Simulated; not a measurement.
# KLuSe2: what a change of element does

All numbers are results of PBE, scalar-relativistic (spin polarisation where moments were expected) in a plane-wave PAW code at 420 eV, Gaussian smearing of 0.05 eV, not measurements.

KLuSe2 was relaxed to zero pressure in the NaFeO2-type structure, built from a prototype.

Symmetry: R-3m, No. 166, trigonal system. Conventional cell: a = 4.140 Å, b = 4.140 Å, c = 23.002 Å, α = 90.00°, β = 90.00°, γ = 120.00°. Around K (site symmetry -3m) lie 6 Se at 3.31 Å. Lu (site symmetry -3m) is surrounded by 6 Se at 2.85 Å. Se (site symmetry 3m) is surrounded by 3 Lu at 2.85 Å. Neighbours are those within 15 % of a site's shortest distance, so a longer bond may be listed from one end only.

Results for KLuSe2: a (Å) 4.140, c (Å) 23.002, V (Å³/atom) 28.45, shortest unlike bond (Å) 2.85, gap (eV) 1.99, B0 (GPa) 37, E_f (eV/atom) -1.71.

Q: All K is replaced by Na and the cell relaxed again in the same space group. What comes out?

A: NaLuSe2: a (Å) 4.069, c (Å) 21.007, V (Å³/atom) 25.10, shortest unlike bond (Å) 2.83, gap (eV) 1.92, B0 (GPa) 39, E_f (eV/atom) -1.66.

The volume changes by −11.8 %, or −4.1 % in mean length, and the shortest unlike bond by -0.02 Å. The bulk modulus goes from 37.4 to 39.3 GPa.

Whether KLuSe2 and NaLuSe2 form in this structure isn't claimed. Spin–orbit coupling is left out, which matters for the heaviest elements here. Gaps are (generalised) Kohn–Sham gaps. E_f is the formation energy from the elements run alike, at 0 K, without zero-point energy or dispersion between the molecules, chains or layers of the solid elements; it is good to about 0.01 eV/atom as a calculation.

All runs used the PAW datasets of the set soft_2.

Wall-clock times with 4 atoms in the input, where recorded: PBE fixed-volume relaxation (14 runs), 57 to 84 s each; PBE single point (2 runs), 80 to 87 s each. They ran on 2 threads of Arm Neoverse V1 or Arm Neoverse V2. Launch command: `dft run input.yaml --threads 2 --pin off --max-ram 2662MiB --backend cpu --events-out ev --progress --plain --runs-dir out`. The times give a sense of scale, and aren't a controlled comparison. The hosts were shared, and the program was a development build.
